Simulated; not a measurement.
Structure relaxation of Li2Be

Level of theory: DFT PBE, scalar-relativistic, plane waves, PAW. Cutoff 420 eV, Γ-centred k mesh, Gaussian smearing, no spin polarisation in the final step.

The start puts Li2Be on the AlB2 structure type (P6/mmm, No. 191), with Be in place of Al, Li in place of B, at a guessed volume.

```
Li Be
1.0
     3.17173    0.00000    0.00000
    -1.58587    2.74680    0.00000
     0.00000    0.00000    3.42463
Li Be
2 1
Direct
  0.33333 0.66667 0.50000
  0.66667 0.33333 0.50000
  0.00000 0.00000 0.00000
```

Cell and atoms relax at zero pressure; the relaxation can't lower the symmetry of the start. After a coarse first stage the cell is made exact in the group found at 0.06 Å.

The zero of energy is the elements' standard structures at the same level; no fitted shifts are applied.

Question: Describe the relaxed structure.

Answer: It keeps P6/mmm (No. 191), but not the shape of the type it started on. Conventional cell: a = 4.345 Å, c = 2.352 Å. Around Li lie 2 Li at 2.35 Å, 3 Li at 2.51 Å and 6 Be at 2.77 Å; around Be lie 2 Be at 2.35 Å and 12 Li at 2.77 Å.

```xyz
3
Lattice="4.3449 0.0000 0.0000 -2.1724 3.7628 0.0000 0.0000 0.0000 2.3518" Properties=species:S:1:pos:R:3 pbc="T T T"
Li    0.0000    2.5085    1.1759
Li    2.1724    1.2543    1.1759
Be    0.0000    0.0000    0.0000
```

Question: What are its volume, energy, density and gap?

Answer: The volume per atom is 12.82 Å³ and the density is 0.99 g/cm³. The energy over the elements is 0.22 eV/atom and the gap on the 12×12×18 mesh is 0 eV (a metal).

The final run used a 12×12×18 mesh on its 3-atom cell and 0.10 eV smearing. The k mesh leaves about 4 meV/atom of noise in metals. A later test with randomly moved atoms came back to it.

Cost: 5 runs of about 1.6 core-minutes in all, on Arm Neoverse V2 (shared hosts).